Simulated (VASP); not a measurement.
LiGeN:

```
Li Ge N
1.0
     2.60805   -1.50608    0.00000
     2.60805    1.50608    0.00000
    -0.01454    0.00000    4.72990
Li Ge N
1 1 1
Direct
  0.84433 0.84433 0.01030
  0.17589 0.17589 0.53028
  0.50980 0.50980 0.74302
```

The cell was built by a generator and needn't be a form met in nature.

Base run:

| Property | Result |
| --- | --- |
| Program | VASP 6.6.1 |
| Functional | PBE |
| Potentials or basis | VASP PAW PBE potentials, release 64 (Li_sv, Ge_d, N) |
| Cutoff | 520 eV |
| k mesh | 8 × 8 × 4 |
| Occupations | gaussian, width 0.02 eV |
| Spin | no spin polarisation |

Its results: band gap on the k mesh 1.27 eV, indirect (least direct gap 2.11 eV); largest force 0.003 eV/Å.

Problem. The run is repeated on the same cell with these changes: functional from PBE to HSE06; further incar settings from ALGO = Normal; EDIFF = 1e-07; NBANDS = 18 to ALGO = Normal; EDIFF = 1e-05; NBANDS = 18. What comes out?

Solution. Band gap on the k mesh 2.06 eV, indirect (least direct gap 2.83 eV); largest force 0.672 eV/Å.

Caveats: the PAW data sets were made with another functional, which shifts forces and pressure a little (some runs).

A k mesh can miss the band edges.

Wall times with 3 atoms in the input: PBE single point, 13 s; HSE06 single point, 25 min. They ran on 4 MPI ranks of Intel Xeon Platinum 8488C (Sapphire Rapids). Launch command: `mpirun -np 4 vasp_std > vasp.out`. This isn't a like-for-like benchmark. The hosts were shared, so the times are rough.
